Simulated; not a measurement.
In$_{2}$Se$_{3}$ (P-3m1) at 3 levels of theory

One geometry, relaxed with PBE+D3(BJ); plane waves with PAW potentials, scalar-relativistic. No spin polarisation. Gaps are the least over mesh and band path; pressure is positive in compression.

```
In Se
1.0
     4.05194    0.00000    0.00000
    -2.02597    3.50908    0.00000
     0.00000    0.00000   19.37261
In Se
4 6
Direct
  0.00000 0.00000 0.63907
  0.33333 0.66667 0.85559
  0.00000 0.00000 0.36093
  0.66667 0.33333 0.14441
  0.66667 0.33333 0.57438
  0.00000 0.00000 0.76954
  0.66667 0.33333 0.92409
  0.33333 0.66667 0.42562
  0.00000 0.00000 0.23046
  0.33333 0.66667 0.07591
```

| level | cutoff (eV) | k mesh | gap (eV) | pressure (GPa) |
| --- | --- | --- | --- | --- |
| PBE+D3(BJ) | 420 | 12×12×2 | 0.28 | 0.0 |
| r2SCAN | 500 | 12×12×2 | 0.62 | 0.2 |
| PBEsol | 420 | 12×12×2 | 0.20 | -0.8 |

The cell holds layers, chains or molecules whose binding is poorly described in rows without D3.

The cell was found from a structure generator's guess, not taken from experiment.

Cost: 4 of the runs behind this (inputs of 10 atoms) needed 9.8 to 16 min of wall time each, on one thread of Intel Xeon at 2.5 GHz (Skylake/Cascade Lake). Among them: PBE+D3(BJ) single point, 9.8 min; PBE+D3(BJ) cell relaxation, 16 min. This isn't a like-for-like benchmark. The hosts were shared, and the program was a development build.
